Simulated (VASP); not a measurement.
# Fe3Co (P6/mmm) in VASP: further runs

One crystal, Fe3Co, is run at these levels: PBE, LDA; tasks: relaxation of cell and atoms.

Program: VASP 6.6.1. These are calculated values, not measurements. Logs are shortened: lines on timing, memory, paths and dates and some standing lists are left out, and cuts for length are marked.

## (1) The crystal as given

The structure is hexagonal, space group P6/mmm (No. 191). Conventional cell: a = 4.166 Å, b = 4.166 Å, c = 3.327 Å, α = 90.00°, β = 90.00°, γ = 120.00°. Fe (site symmetry mmm) has 4 Fe at 2.08 Å as nearest neighbours. Co (site symmetry 6/mmm) has 12 Fe at 2.67 Å as nearest neighbours.

The cell was built by a generator and needn't be a form met in nature.

## (2) Relaxation of cell and atoms, PBE, collinear spin, ferromagnetic start

File INCAR:

```
PREC = Accurate ; ENCUT = 600
EDIFF = 1E-6 ; ISMEAR = 1
SIGMA = 0.2 ; LREAL = F
LASPH = T ; NELM = 150
ALGO = Normal ; ISIF = 3
LWAVE = F ; LCHARG = F
ISPIN = 2 ; MAGMOM = 3 3 3 2
LORBIT = 11 ; LMAXMIX = 4
GGA = PE ; IBRION = 2
NSW = 60 ; EDIFFG = -0.005
```

File KPOINTS:

```
regular mesh
0
Gamma
  7 7 8
```

File POSCAR:

```
Fe3Co
1.0
    4.1657346100      0.0000000000      0.0000000000
   -2.0828673000      3.6076320000      0.0000000000
    0.0000000000      0.0000000000      3.3268228900
Fe Co
3 1
Direct
    0.5000000000      0.0000000000      0.0000000000
    0.0000000000      0.5000000000      0.0000000000
    0.5000000000      0.5000000000      0.0000000000
    0.0000000000      0.0000000000      0.5000000000
```

Potentials or basis: VASP PAW PBE potentials, release 64 (Fe, Co).

Run with:

```bash
> cat potpaw_PBE.64/Fe/POTCAR potpaw_PBE.64/Co/POTCAR > POTCAR
> mpirun -np 1 vasp_std > vasp.out
```

OUTCAR:

```text
PREC = Accurate
   ENCUT = 600
   EDIFF = 1E-6
   ISMEAR = 1
   LREAL = F
   LASPH = T
   NELM = 150
   ISIF = 3
   ISPIN = 2
   LORBIT = 11
   GGA = PE
   IBRION = 2
   NSW = 60
   EDIFFG = -0.005

 ion  position               nearest neighbor table
   1  0.500  0.000  0.000-   3 2.08   3 2.08   2 2.08   2 2.08   4 2.67   4 2.67   4 2.67   4 2.67

   2  0.000  0.500  0.000-   3 2.08   3 2.08   1 2.08   1 2.08   4 2.67   4 2.67   4 2.67   4 2.67

   3  0.500  0.500  0.000-   1 2.08   1 2.08   2 2.08   2 2.08   4 2.67   4 2.67   4 2.67   4 2.67

   4  0.000  0.000  0.500-   2 2.67   2 2.67   2 2.67   2 2.67   1 2.67   1 2.67   1 2.67   1 2.67
                             3 2.67   3 2.67   3 2.67   3 2.67

  LATTYP: Found a hexagonal cell.
 ALAT       =     4.1657346100
 C/A-ratio  =     0.7986161389

  Lattice vectors:

 A1 = (   4.1657346100,   0.0000000000,   0.0000000000)
 A2 = (  -2.0828673000,   3.6076320000,   0.0000000000)
 A3 = (   0.0000000000,   0.0000000000,   3.3268228900)

Analysis of symmetry for initial positions (statically):
=====================================================================
 Subroutine PRICEL returns:
 Original cell was already a primitive cell.

 Routine SETGRP: Setting up the symmetry group for a
 hexagonal supercell.

 Subroutine GETGRP returns: Found 24 space group operations
 (whereof 24 operations were pure point group operations)
 out of a pool of 24 trial point group operations.

The static configuration has the point symmetry D_6h.

Analysis of symmetry for dynamics (positions and initial velocities):
=====================================================================
 Subroutine PRICEL returns:
 Original cell was already a primitive cell.

 Routine SETGRP: Setting up the symmetry group for a
 hexagonal supercell.

 Subroutine GETGRP returns: Found 24 space group operations
 (whereof 24 operations were pure point group operations)
 out of a pool of 24 trial point group operations.

The dynamic configuration has the point symmetry D_6h.

Analysis of structural, dynamic, and magnetic symmetry:
=====================================================================
 Subroutine PRICEL returns:
 Original cell was already a primitive cell.

 Routine SETGRP: Setting up the symmetry group for a
 hexagonal supercell.

 Subroutine GETGRP returns: Found 24 space group operations
 (whereof 24 operations were pure point group operations)
 out of a pool of 24 trial point group operations.

The overall configuration has the point symmetry D_6h.

 Subroutine INISYM returns: Found 24 space group operations
 (whereof 24 operations are pure point group operations),
 and found     1 'primitive' translations

----------------------------------------------------------------------------------------

                                     Primitive cell

  volume of cell :      49.9969

  direct lattice vectors                    reciprocal lattice vectors
     4.165734610  0.000000000  0.000000000     0.240053698  0.138595067  0.000000000
    -2.082867300  3.607632000  0.000000000     0.000000000  0.277190135  0.000000000
     0.000000000  0.000000000  3.326822890     0.000000000  0.000000000  0.300587087

  length of vectors
     4.165734610  4.165734610  3.326822890     0.277190135  0.277190135  0.300587087

  position of ions in fractional coordinates (direct lattice)
     0.500000000  0.000000000  0.000000000
     1.000000000  0.500000000  0.000000000
     0.500000000  0.500000000  0.000000000
     0.000000000  0.000000000  0.500000000

  ion indices of the primitive-cell ions
   primitive index   ion index
                 1           1
                 2           2
                 3           3
                 4           4

----------------------------------------------------------------------------------------

 KPOINTS: regular mesh

Automatic generation of k-mesh.
 Grid dimensions read from file:
 generate k-points for:    7    7    8

 Generating k-lattice:

  Cartesian coordinates                     Fractional coordinates (reciprocal lattice)
     0.034293385  0.019799295  0.000000000     0.142857143 -0.000000000  0.000000000
     0.000000000  0.039598591  0.000000000     0.000000000  0.142857143  0.000000000
     0.000000000  0.000000000  0.037573386     0.000000000  0.000000000  0.125000000

  Length of vectors
     0.039598591  0.039598591  0.037573386

  Shift w.r.t. Gamma in fractional coordinates (k-lattice)
     0.000000000  0.000000000  0.000000000

 Subroutine IBZKPT returns following result:
 ===========================================

 Found     40 irreducible k-points:

 Following reciprocal coordinates:
            Coordinates               Weight
  0.000000  0.000000  0.000000      1.000000
  0.142857 -0.000000  0.000000      6.000000
  0.285714  0.000000  0.000000      6.000000
  0.428571 -0.000000  0.000000      6.000000
  0.142857  0.142857  0.000000      6.000000
  0.285714  0.142857  0.000000     12.000000
[... 16 lines left out ...]
  0.428571  0.142857  0.250000     12.000000
  0.285714  0.285714  0.250000     12.000000
 [... further k-points ...]
   k-points           NKPTS =     40   k-points in BZ     NKDIM =     40   number of bands    NBANDS=     26
   number of dos      NEDOS =    301   number of ions     NIONS =      4
   total plane-waves  NPLWV =  36288
   dimension x,y,z NGX =    36 NGY =   36 NGZ =   28
   dimension x,y,z NGXF=    72 NGYF=   72 NGZF=   56
   ions per type =               3   1
   NGX,Y,Z   is equivalent  to a cutoff of  14.37, 14.37, 13.99 a.u.
   NGXF,Y,Z  is equivalent  to a cutoff of  28.73, 28.73, 27.98 a.u.
 SYSTEM =  unknown system
   PREC   = accura    normal or accurate (medium, high low for compatibility)
   ISTART =      0    job   : 0-new  1-cont  2-samecut
   ICHARG =      2    charge: 1-file 2-atom 10-const
   ISPIN  =      2    spin polarized calculation?
   LNONCOLLINEAR =      F non collinear calculations
   LSORBIT =      F    spin-orbit coupling
   LASPH  =      T    aspherical Exc in radial PAW
   ENCUT  =  600.0 eV  44.10 Ry    6.64 a.u.   8.32  8.32  6.64*2*pi/ulx,y,z
   NELM   =    150;   NELMIN=  2; NELMDL= -5     # of ELM steps
   EDIFF  = 0.1E-05   stopping-criterion for ELM
   LREAL  =      F    real-space projection
   EDIFFG = -.5E-02   stopping-criterion for IOM
   NSW    =     60    number of steps for IOM
   IBRION =      2    ionic relax: 0-MD 1-quasi-New 2-CG
   NFREE  =      1    steps in history (QN), initial steepest desc. (CG)
   ISIF   =      3    stress and relaxation
   ISYM   =      2    0-nonsym 1-usesym 2-fastsym
   POTIM  = 0.5000    time-step for ionic-motion
   TEBEG  =    0.0;   TEEND  =   0.0 temperature during run
   PSTRESS=    0.0 pullay stress
   NELECT =      33.0000    total number of electrons
   NUPDOWN=      -1.0000    fix difference up-down
   EMIN   =  10.00;   EMAX   =-10.00  energy-range for DOS
   EFERMI =   0.00;   METHOD = LEGACY
   ISMEAR =     1;   SIGMA  =   0.20  broadening in eV -4-tet -1-fermi 0-gaus
   EFERMI_NEDOS =   21; number of points for ismear=-14 and -15
   IALGO  =     38    algorithm
   IMIX   =      4    mixing-type and parameters
     AMIX     =   0.40;   BMIX     =  1.00
     AMIX_MAG =   1.60;   BMIX_MAG =  1.00
  volume/ion in A,a.u.               =      12.50        84.35
  Fermi-wavevector in a.u.,A,eV,Ry     =   1.425383  2.693584 27.643192  2.031717
  Thomas-Fermi vector in A             =   2.545773
   LORBIT       =     11    0 simple, 1 ext, 2 COOP (PROOUT), +10 PAW based schemes
   GGA     = PE    functional components
   LHFCALC =     F    Hartree Fock is set to
   AEXX    =    0.0000 exact exchange contribution
   IVDW    =     0    specifies the selected vdW correction
   LEPSILON=     F    determine dielectric tensor
   LRPA    =     F    only Hartree local field effects (RPA)
 conjugate gradient relaxation of ions
 spin polarized calculation
 Methfessel and Paxton  Order N= 1 SIGMA  =   0.20
  energy-cutoff  :      600.00
  volume of cell :       50.00
 maximum number of plane-waves:      1706
 NGX is ok and might be reduce to    36
   NGX = 17   NGY = 17   NGZ = 13

--------------------------------------- Ionic step        1  -------------------------------------------

 number of electron      33.0000000 magnetization      11.0000000

 number of electron      33.0000009 magnetization       7.5195711

 Free energy of the ion-electron system (eV)
  ---------------------------------------------------
  ext. energy  EPLUGINS =         0.00000000
  ---------------------------------------------------
  free energy    TOTEN  =       -27.05665826 eV

  energy without entropy =      -27.05943115  energy(sigma->0) =      -27.05758256

------------------------ aborting loop because EDIFF is reached ----------------------------------------

  FORCE on cell =-STRESS in cart. coord.  units (eV):
  Direction    XX          YY          ZZ          XY          YZ          ZX
  --------------------------------------------------------------------------------------
  -------------------------------------------------------------------------------------
  Total       14.2146080     14.2146080     -8.7808616      0.0000000     -0.0000000      0.0000000
  in kB      455.5142414    455.5142419   -281.3871135      0.0000006     -0.0000000      0.0000000
  external PRESSURE =     209.8804566 kB  Pullay stress =       0.0000000 kB
[... 99 lines left out ...]
  FREE ENERGIE OF THE ION-ELECTRON SYSTEM (eV)
  ---------------------------------------------------
  free  energy   TOTEN  =       -29.1993583413 eV

  energy  without entropy=      -29.2057855844  energy(sigma->0) =      -29.20150076

[... ionic steps 4 to 7 ...]

--------------------------------------- Ionic step        8  -------------------------------------------

 number of electron      32.9999996 magnetization       8.8296217

------------------------ aborting loop because EDIFF is reached ----------------------------------------

  FORCE on cell =-STRESS in cart. coord.  units (eV):
  Direction    XX          YY          ZZ          XY          YZ          ZX
  --------------------------------------------------------------------------------------
  -------------------------------------------------------------------------------------
  Total       -0.0786062     -0.0786062     -0.5153240     -0.0000000     -0.0000000      0.0000000
  in kB       -2.6630593     -2.6630593    -17.4583946     -0.0000000     -0.0000000      0.0000000
  external PRESSURE =      -7.5948377 kB  Pullay stress =       0.0000000 kB
[... 61 lines left out ...]
  energy  without entropy=      -30.9680458686  energy(sigma->0) =      -30.96892251

--------------------------------------- Ionic step       10  -------------------------------------------

 number of electron      32.9999993 magnetization       8.7956271

 Free energy of the ion-electron system (eV)
  ---------------------------------------------------
  ext. energy  EPLUGINS =         0.00000000
  ---------------------------------------------------
  free energy    TOTEN  =       -30.96949605 eV

  energy without entropy =      -30.96814622  energy(sigma->0) =      -30.96904611

 E-fermi :   6.6236     XC(G=0): -12.8934

 val. band max:        6.6192109613   @ k =   0.4286  -0.0000   0.2500
 cond. band min:       6.6242515676   @ k =   0.0000   0.0000   0.0000
 fundamental gap:      0.0050406063
 Fermi energy:         6.6235986830

 spin component 1

 k-point     1 :       0.0000    0.0000    0.0000
  band No.  band energies     occupation
      1      -1.8793      1.00000
      2       1.2595      1.00000
      3       1.9015      1.00000
      4       1.9015      1.00000
      5       2.2881      1.00000
      6       3.2437      1.00000
[... 685 lines left out ...]
     25      14.2844      0.00000
     26      16.1543      0.00000

 [... further k-points ...]

 spin component 2

 k-point     1 :       0.0000    0.0000    0.0000
  band No.  band energies     occupation
      1      -1.7060      1.00000
      2       2.5453      1.00000
      3       3.0856      1.00000
      4       3.0856      1.00000
      5       3.7760      1.00000
      6       4.9684      1.00000
[... 685 lines left out ...]
     25      15.1975      0.00000
     26      16.9019      0.00000

 [... further k-points ...]

------------------------ aborting loop because EDIFF is reached ----------------------------------------

  FORCE on cell =-STRESS in cart. coord.  units (eV):
  Direction    XX          YY          ZZ          XY          YZ          ZX
  --------------------------------------------------------------------------------------
  -------------------------------------------------------------------------------------
  Total        0.0149713      0.0149713      0.0034527      0.0000000      0.0000000      0.0000000
  in kB        0.5098033      0.5098033      0.1175705      0.0000000      0.0000000      0.0000000
  external PRESSURE =       0.3790590 kB  Pullay stress =       0.0000000 kB
[... 19 lines left out ...]
  FREE ENERGIE OF THE ION-ELECTRON SYSTEM (eV)
  ---------------------------------------------------
  free  energy   TOTEN  =       -30.9694960545 eV

  energy  without entropy=      -30.9681462172  energy(sigma->0) =      -30.96904611

 reached required accuracy - stopping structural energy minimisation

 total charge

# of ion       s       p       d       tot
------------------------------------------
    1        0.493   0.497   6.265   7.254
    2        0.493   0.497   6.265   7.254
    3        0.493   0.497   6.265   7.254
    4        0.455   0.493   7.200   8.148
--------------------------------------------------
tot          1.933   1.984  25.994  29.911

 magnetization (x)

# of ion       s       p       d       tot
------------------------------------------
    1       -0.003  -0.030   2.415   2.383
    2       -0.003  -0.030   2.415   2.383
    3       -0.003  -0.030   2.415   2.383
    4       -0.023  -0.068   1.759   1.668
--------------------------------------------------
tot         -0.031  -0.159   9.005   8.816
```

Run time: 8.1 min. Hardware: 1 thread of Intel Xeon Platinum 8559C (Emerald Rapids), shared host; peak memory 0.29 GiB.

Results:

| Item | Value |
| --- | --- |
| Free energy | -30.9695 eV |
| Relaxed volume | 11.76 Å³/atom |
| Relaxed cell | a = 4.764 Å, b = 4.764 Å, c = 2.394 Å, α = 90.00°, β = 90.00°, γ = 120.00° |
| Space group after relaxing (to 0.05 Å) | P6/mmm (No. 191) |
| Energy gained by relaxing | 978.2 meV/atom |
| Ionic steps | 10 |
| Pressure after relaxing | 0.0 GPa |
| Band gap on the k mesh | none (metal or under the smearing width) |
| Net moment | 8.80 μB per cell |
| Site moments | Fe +2.38; Co +1.67 μB |
| Valence electrons inside the program's atomic spheres | Fe 7.25; Co 8.15 |

The path:
```tsv
step	energy change (eV)	largest force (eV/Å)	pressure (GPa)	volume (Å³)
1	0.0000	0.0000	20.99	50.00
2	-2.1467	0.0000	-18.88	61.34
3	-2.1427	0.0000	-15.86	59.74
4	-3.6859	0.0000	-11.02	51.24
5	-3.8866	0.0000	-3.28	48.26
6	-3.8872	0.0000	-4.11	48.50
7	-3.9063	0.0000	1.05	46.75
8	-3.9116	0.0000	-0.76	47.29
9	-3.9127	0.0000	0.34	46.97
10	-3.9128	0.0000	0.04	47.05
```

Final structure:
```
Fe Co
1.0
     4.76372    0.00000    0.00000
    -2.38186    4.12550    0.00000
     0.00000    0.00000    2.39412
Fe Co
3 1
Direct
  0.50000 0.00000 0.00000
  0.00000 0.50000 0.00000
  0.50000 0.50000 0.00000
  0.00000 0.00000 0.50000
```

Levels at points of the mesh, in eV from the Fermi level:
Spin up:
| k point | band 19 | band 20 | band 21 | band 22 | band 23 | band 24 |
| --- | --- | --- | --- | --- | --- | --- |
| (0.00, 0.00, 0.00) | -0.48 | -0.48 | -0.04 | -0.04 | 0.01 | 0.29 |
| (0.00, 0.00, 0.50) | 0.47 | 0.60 | 0.60 | 2.80 | 6.24 | 7.41 |
Spin down:
| k point | band 9 | band 10 | band 11 | band 12 | band 13 | band 14 | band 15 | band 16 |
| --- | --- | --- | --- | --- | --- | --- | --- | --- |
| (0.00, 0.00, 0.00) | -0.17 | -0.17 | 0.00 | 0.00 | 0.03 | 0.03 | 0.18 | 0.69 |
| (0.00, 0.00, 0.50) | -1.46 | -1.46 | -0.65 | -0.65 | 0.57 | 1.20 | 1.20 | 1.48 |

## (3) Relaxation of cell and atoms, LDA, collinear spin, ferromagnetic start

File INCAR:

```
SYSTEM = Fe3Co
  ALGO = Fast
  EDIFF = 1E-6
  EDIFFG = -0.005
  ENCUT = 600
  IBRION = 2
  ISIF = 3
  ISMEAR = 1
  ISPIN = 2
  LASPH = .True.
  LCHARG = .False.
  LMAXMIX = 4
  LORBIT = 11
  LREAL = .False.
  LWAVE = .False.
  MAGMOM = 3 3 3 2
  NELM = 120
  NSW = 60
  PREC = Accurate
  SIGMA = 0.2
```

File KPOINTS:

```
k-points
0
Gamma
  7 7 8
  0 0 0
```

POSCAR is that of step 2.

Potentials or basis: VASP PAW LDA potentials, release 64 (Fe, Co).

Run with:

```bash
> cat potpaw_LDA.64/Fe/POTCAR potpaw_LDA.64/Co/POTCAR > POTCAR
> mpirun -np 1 vasp_std > vasp.out
```

Wall time 12 min (1 thread of Intel Xeon Platinum 8559C (Emerald Rapids), shared host); peak memory 0.26 GiB.

It converged, with:

```yaml
Free_energy: -34.6001 eV
Relaxed_volume: 9.92 Å³/atom
Relaxed_cell: a = 4.485 Å, b = 4.485 Å, c = 2.279 Å, α = 90.00°, β = 90.00°, γ = 120.00°
Space_group_after_relaxing_to_0.05_Å: P6/mmm (No. 191)
Energy_gained_by_relaxing: 858.6 meV/atom
Ionic_steps: 16
Pressure_after_relaxing: 0.0 GPa
Band_gap_on_the_k_mesh: none (metal or under the smearing width)
Net_moment: 0.00 μB per cell
Valence_electrons_inside_the_program's_atomic_spheres: Fe 7.65; Co 8.51
```

The path:
```tsv
step	energy change (eV)	largest force (eV/Å)	pressure (GPa)	volume (Å³)
1	0.0000	0.0000	-2.07	50.00
2	-2.0303	0.0000	-10.84	48.24
3	8.9524	0.0000	131.40	35.00
4	-2.0706	0.0000	-27.80	47.16
5	-2.9558	0.0000	-27.42	44.69
6	-3.0248	0.0000	19.37	37.74
7	-3.3417	0.0000	-7.80	40.79
8	-3.3420	0.0000	-6.85	40.68
9	-3.4247	0.0000	-2.75	40.05
10	-3.4344	0.0000	-0.44	39.75
11	-3.4344	0.0000	-0.50	39.77
12	-3.4345	0.0000	0.04	39.69
13	-3.4345	0.0000	-0.08	39.71
14	-3.4345	0.0000	-0.09	39.71
15	-3.4345	0.0000	0.02	39.70
16	-3.4345	0.0000	0.04	39.70
```

Final structure:
```
Fe Co
1.0
     4.48506    0.00000    0.00000
    -2.24253    3.88418    0.00000
     0.00000    0.00000    2.27866
Fe Co
3 1
Direct
  0.50000 0.00000 0.00000
  0.00000 0.50000 0.00000
  0.50000 0.50000 0.00000
  0.00000 0.00000 0.50000
```

Levels at points of the mesh, in eV from the Fermi level:
Spin up:
| k point | band 12 | band 13 | band 14 | band 15 | band 16 | band 17 | band 18 | band 19 | band 20 | band 21 |
| --- | --- | --- | --- | --- | --- | --- | --- | --- | --- | --- |
| (0.00, 0.00, 0.00) | -1.40 | -1.20 | 0.13 | 0.13 | 0.34 | 0.34 | 0.43 | 0.65 | 0.86 | 0.86 |
| (0.00, 0.00, 0.50) | -1.60 | -1.04 | -0.45 | -0.45 | 0.02 | 0.02 | 1.52 | 1.83 | 2.02 | 2.02 |
Spin down:
```tsv
k point	band 14	band 15	band 16	band 17	band 18	band 19
(0.00, 0.00, 0.00)	0.13	0.13	0.34	0.34	0.43	0.65
(0.00, 0.00, 0.50)	-0.45	-0.45	0.02	0.02	1.52	1.83
```

Caveat: the starting moments collapsed, and a magnetic state may lie lower; the volume moved by over 15 % at a fixed basis, so the end points are rough.

## (4) The reference run

An earlier run on the cell as given: functional PBE; potentials or basis VASP PAW PBE potentials, release 64 (Fe, Co); cutoff 520 eV; k mesh 7 × 7 × 8; occupations fermi-dirac, width 0.05 eV; collinear spin, ferromagnetic start; starting moments [3.0, 3.0, 3.0, 2.0] μB.

* Pressure: 20.8 GPa
* Band gap on the k mesh: none (metal or under the smearing width)
* Net moment: 7.45 μB per cell
* Site moments: Fe +1.91; Co +1.65 μB
* Valence electrons inside the program's atomic spheres: Fe 7.62; Co 7.99
